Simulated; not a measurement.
**Competing defect configurations in cubic perovskite LaGaO3, charge 0**

Calculated with an electronic-structure code (density functional theory, PAW, plane waves); no spin–orbit coupling unless a column names it. Supercell La8Li2Ga6O24, charge 0, a = 7.729 Å, b = 7.729 Å, c = 7.729 Å, α = 90.00°, β = 90.00°, γ = 90.00°, the single k point (¼, ¼, ¼) without its symmetry partners. All starts hold the same atoms, so total energies compare directly. Each was relaxed with PBEsol in a fixed cell; other functionals are single points on PBEsol atoms.

Starts (places in fractions of the cell):
- start 1: Li started on a Ga site and Li started on a Ga site, 3.86 Å apart on the ideal sites at (0.250, 0.250, 0.250; 0.250, 0.250, 0.750)
- start 2: Li started on a Ga site and Li started on a Ga site, 5.47 Å apart on the ideal sites at (0.250, 0.250, 0.250; 0.250, 0.750, 0.750)
- start 3: Li started on a Ga site and Li started on a Ga site, 6.69 Å apart on the ideal sites at (0.250, 0.250, 0.250; 0.750, 0.750, 0.750)

Question: Which start is likely to end lowest, and by about how much?

Answer: PBEsol: start 2, by 0.10 eV over the next; r²SCAN: start 1, by 0.01 eV over the next.

```tsv
start	PBEsol energy above the lowest (eV)	r²SCAN energy above the lowest (eV)	moment (μB; PBEsol, r²SCAN)	nearest atoms at the end (Å)
start 1	0.10	0.00	4.0; 4.0	O 1.95, O 1.95, O 2.01, O 2.01
start 2	0.00	0.01	4.0; 4.0	O 1.99, O 1.99, O 2.00, O 2.00
start 3	0.27	0.38	4.0; 4.0	O 2.03, O 2.03, O 2.03, O 2.03
```

The functionals order the lowest ends differently, within small differences. The two lowest structures lie within 0.01 eV by r²SCAN, inside the errors of such a cell. In start 1 the two lie half a cell apart, so each meets a partner on both sides. By r²SCAN, against the pair started farthest apart (start 3), the nearest (start 1) lies 0.38 eV lower; the far pair isn't yet free of its partner and images.

Nearest atoms count from the first placed atom, else from the first vacant site. Each end is a point of small forces, not tested as a minimum, and a lower structure may exist that no start reached. The ideal cubic host may itself distort, and open points of one kind can be equal by symmetry.

Wall time of the runs with 40 atoms in the input: r2SCAN single point (3 runs), 4.1 to 28 s each on 8 to 12 threads, plus one NVIDIA GB200 GPU for 2 of the runs; PBEsol relaxation (3 runs), 9.6 to 70 s each on 8 to 12 threads, plus one NVIDIA GB200 or GB300 GPU for 2 of the runs. They ran on 8 to 12 threads of Arm Neoverse V2 or Intel Xeon Platinum 8259CL, plus one NVIDIA GB200 or GB300 GPU for 4 of the runs. Launch command of the longest: `dft run in.yaml --threads 12 --pin off --max-ram 22800MiB --runs-dir r --events-out ev --progress --plain`. Each time covers all that its run computed. The machines were shared with other jobs. The program was a development build.
